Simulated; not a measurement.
# NdMg3 (AuCu3-type structure)

Method: PBE, scalar-relativistic; collinear spin; PAW, 420 eV, 8×8×8 k-mesh, Gaussian smearing of 0.05 eV. The datasets are the program's generated set soft_2.

```
CELL_PARAMETERS angstrom
4.80266 0.00000 0.00000
0.00000 4.80266 0.00000
0.00000 0.00000 4.80266
ATOMIC_POSITIONS crystal
Nd 0.00000 0.00000 0.00000
Mg 0.00000 0.50000 0.50000
Mg 0.50000 0.50000 0.00000
Mg 0.50000 0.00000 0.50000
```

This is a trial structure; measured cells of the compound in the Crystallography Open Database are in space group Fm-3m.

Magnetic state: ferromagnetic, site spin moments Nd 3.63; Mg 0.11 μB.

Cell and atoms are those of this level's equilibrium.

Path: Γ–X–M–Γ–R–X | R–M, with Γ = (0.000, 0.000, 0.000), X = (0.000, 0.500, 0.000), M = (0.500, 0.500, 0.000), R = (0.500, 0.500, 0.500) in reciprocal vectors of the calculation's cell.

Bands as a text map, energy in eV from the Fermi level (dashes), each leg drawn with the same width, + spin up, o spin down, # both:
```
  3.71 |   + #o oo +oooo++o+     oo      oo    #oo#oo
  3.43 |  o +o#oo##o+oooo+    o +     o###oo       oo
  3.14 |  +ooo  ##oo #o# o+oo + o++++++ +#  +++##oo#o
  2.86 |oooo +###+####### o #o o  +o o +  +#  o  +++#
  2.57 |##ooo############oo#o#oo#ooooo#o####oooo#####
  2.29 |ooo##oooo#oo##o#o#ooooo##oo#o#oooooooo##ooo#o
  2.00 |oo#o####oo##oooooooo#o##oooooooo#oo#o#ooooooo
  1.71 |+++#o#oo#ooooooo#o##+++oo#  +   oooo+     #oo
  1.43 |     o   +oo     ###              +       o  
  1.14 |+   #     + oo oo + ++ o       # o       +   
  0.86 |####       +oooo + +###+o +++++  +  +++++oooo
  0.57 |++###+++++##++++#####+++++#+++#+++++++++##+++
  0.29 |++  +#####++++++++##++#++o#ooo+ #+##oooo#++++
  0.00 |--+++#####+++++++#+++--++++#+#######+#+++++++
 -0.29 |+++ #++++###++++#++++++o  ++++#+++++++##+++++
 -0.57 |####++++++++++++++++##+++++++++++#+++++#+++++
 -0.86 | o  ++   +#+o   +  oo o+o oo o++o+    o o    
 -1.14 |++#+      +o o o   o++ o#o + +       o++ o   
 -1.43 | ++        +# o+  o++ ++ #+ #  o+   #+  + ooo
 -1.71 |   o         #  oo+     + o   o+         +   
 -2.00 |   +o       + #o++       ++ooo#     oooooo###
 -2.29 |             #+#o+         #+# o    ++#++++++
 -2.57 |    +o      o+ ++          + ++       +o     
 -2.86 |           o                  o+o      +oo   
 -3.14 |     +o   o +oo           o   +o o      ++ooo
 -3.43 |      + oo #o++#          +    +# o       +++
 -3.71 |       oo##++   o        o      +#oo         
 -4.00 |       ++++     +        +       +++         
        Γ      X      M      Γ      R      XR       M
```

Q: By these bands, is it a metal or an insulator, and if it has a gap, where are the band edges on this path?

A: A metal: bands cross the Fermi level.

Without a U the open 4f shell is pinned at the Fermi level, an artefact: in the real crystal it splits into occupied and empty levels away from it, and its large orbital moment is missing here. No spin–orbit coupling, a notable omission for heavy elements. The run wasn't fully tested for a lower electronic state. Site moments are of spin, integrated over atomic spheres. The run holds 0.5 f electrons more on Nd than the trivalent ion has, so it is between trivalent and divalent here. In such compounds it is trivalent as a rule, so this state is likely an artefact, and the extra f charge swells the ion. No antiparallel order was tried.

The open shells may stand above their lowest state, and forces and pressures are less sure for it.

Timing: the run behind this (4 atoms in its input, 3 SCF iterations) took 48 s on 2 threads of Arm Neoverse V2, with a peak memory of 0.9 GiB. The command was `dft run input.yaml --threads 2 --pin off --max-ram 2662MiB --backend cpu --events-out ev --progress --plain --runs-dir out`. The host was shared, so the time is rough. The program was a development build.
